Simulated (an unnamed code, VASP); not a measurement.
**GaPH2 in VASP and in the unnamed code**

The input POSCAR:

```
GaPH2
1.0
    3.8778671000      0.0000000000      0.0000000000
   -1.9389335500      3.3583314211      0.0000000000
    0.0000000000      0.0000000000     32.0000000000
Ga P H
1 1 2
Direct
    0.3333333333      0.6666666667      0.5123450976
    0.6666666667      0.3333333333      0.4878894294
    0.3333333333      0.6666666667      0.5609928562
    0.6666666667      0.3333333333      0.4434601167
```

The input INCAR.step1:

```
SYSTEM = GaPH2
  PREC = Accurate
  ENCUT = 520
  EDIFF = 1E-5
  ISMEAR = 0
  SIGMA = 0.02
  LREAL = .FALSE.
  LASPH = .TRUE.
  NELM = 100
  ALGO = Normal
  ISIF = 2
  LWAVE = .TRUE.
  LDIPOL = .TRUE.
  IDIPOL = 3
  DIPOL = 0.5 0.5 0.501
  GGA = PE
  NBANDS = 18
```

INCAR.step2

```
SYSTEM = GaPH2
  PREC = Accurate
  ENCUT = 520
  EDIFF = 1E-6
  ISMEAR = 0
  SIGMA = 0.02
  LREAL = .FALSE.
  LASPH = .TRUE.
  NELM = 100
  ALGO = Normal
  ISIF = 2
  LWAVE = .FALSE.
  LCHARG = .TRUE.
  LDIPOL = .TRUE.
  IDIPOL = 3
  DIPOL = 0.5 0.5 0.501
  GGA = PE
  LHFCALC = .TRUE.
  HFSCREEN = 0.2079
  PRECFOCK = Normal
  IVDW = 12
  VDW_S6 = 1.0
  VDW_S8 = 2.31
  VDW_A1 = 0.383
  VDW_A2 = 5.685
  LELF = .TRUE.
  LVHAR = .TRUE.
  LVACPOTAV = .TRUE.
  ISTART = 1
  NBANDS = 18
```

File KPOINTS:

```
Automatic mesh
0
G
  6 6 1
  0 0 0
```

Input for the unnamed code:

```yaml
crystal:
  lattice:
    - [3.8778671, 0.0, 0.0]
    - [-1.93893355, 3.3583314211, 0.0]
    - [0.0, 0.0, 32.0]
  atoms:
    - { symbol: Ga, position: [0.3333333333, 0.6666666667, 0.5123450976] }
    - { symbol: P, position: [0.6666666667, 0.3333333333, 0.4878894294] }
    - { symbol: H, position: [0.3333333333, 0.6666666667, 0.5609928562] }
    - { symbol: H, position: [0.6666666667, 0.3333333333, 0.4434601167] }
  periodic: [true, true, false]
basis:
  ecutwfc: 420
kpoints:
  mp_grid: { grid: [6, 6, 1] }
  band_path:
    path:
      - [0, 0, 0]
      - [0.5, 0, 0]
      - [0.333333333333, 0.333333333333, 0]
      - [0, 0, 0]
    npoints: 3
hamiltonian:
  xc: hse06
  dispersion: d3bj
scf:
  occupations: { method: gaussian, width: 0.02 }
output:
  forces: true
  stress: true
  eigenvalues: true
  populations: true
```

Alike in both runs: task single point; functional HSE06; dispersion D3(BJ); k mesh 6 × 6 × 1; occupations gaussian, width 0.02 eV; no spin polarisation.

|  | VASP | unnamed code |
| --- | --- | --- |
| version | VASP 6.6.1 | unnamed code |
| potentials or method | VASP PAW PBE potentials, release 64 (Ga_d, P, H) | scalar-relativistic, plane waves, PAW |
| plane-wave cutoff (eV) | 520 | 420 |
| valence electrons in the cell | 20 | 20 |

The unnamed code gave:

| Item | Value |
| --- | --- |
| gap on the k mesh at the Fermi level (eV) | 3.40 |
| least direct gap on the mesh (eV) | 3.40 |
| rms of the force components (eV/Å) | 0.082 |
| dispersion energy (meV/atom) | -96.7 |

Task: Estimate VASP's values.

Result: gap on the k mesh at the Fermi level (eV): 3.39; least direct gap on the mesh (eV): 3.39; rms of the force components (eV/Å): 0.105; dispersion energy (meV/atom): -96.7.

Atom by atom the forces differ by 0.024 eV/Å (rms over components). The unnamed code warned: «stress_exchange_threshold_loose».

Caveats: the PAW data sets were made with another functional, which shifts forces and pressure a little (VASP).
